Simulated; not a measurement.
Formation energy of RhTe in the rocksalt structure

Method: r²SCAN, scalar-relativistic; no spin polarisation; PAW, 500 eV, 10×10×10 k-mesh, Gaussian smearing of 0.05 eV; PAW files: the program's generated set soft_2.

The start was a prototype's sites filled with these elements. The Crystallography Open Database lists the compound in space group P63/mmc, so this is a trial structure.

Symmetry: Fm-3m, No. 225, cubic system. The conventional cell has a = 5.449 Å, b = 5.449 Å, c = 5.449 Å, α = 90.00°, β = 90.00°, γ = 90.00°. Rh (site symmetry m-3m) has 6 Te at 2.72 Å as nearest neighbours. Te (site symmetry m-3m) is surrounded by 6 Rh at 2.72 Å. (Shells end 15 % past the nearest neighbour.)

The elements were computed in their standard states with the same datasets, cutoff and functional. Absolute energies hang on the potentials; compare differences alone.

Energy of the relaxed cell (2 atoms, smearing extrapolated to zero): -13410.299 eV. Elements, in eV/atom: Rh -6415.272, Te -6994.823.

Task: What is the formation energy?

Result: [-13410.299 − (1 × -6415.272 + 1 × -6994.823)] / 2 = -0.10 eV/atom, or -10 kJ per mole of atoms.

The value is for 0 K, without zero-point energy. A negative value shows stability against the elements alone, not against other compounds or structures.

With 33 valence electrons in the calculation's cell and no magnetic order, the bands, two electrons each, can't all be full or empty: band theory demands a metal. (Only strong correlation, outside this picture, could make a Mott insulator of it.)

Scalar-relativistic only: spin–orbit splittings of the heavy atoms' levels are missing. Spin polarisation wasn't tried.

The r2SCAN single point behind this (2 atoms in its input) took 14 s on 2 threads of Arm Neoverse V2, with a peak memory of 0.46 GiB. Launch command: `dft run input.yaml --threads 2 --pin off --max-ram 2662MiB --backend cpu --events-out ev --progress --plain --runs-dir out`. The host was shared, and the program was a development build.
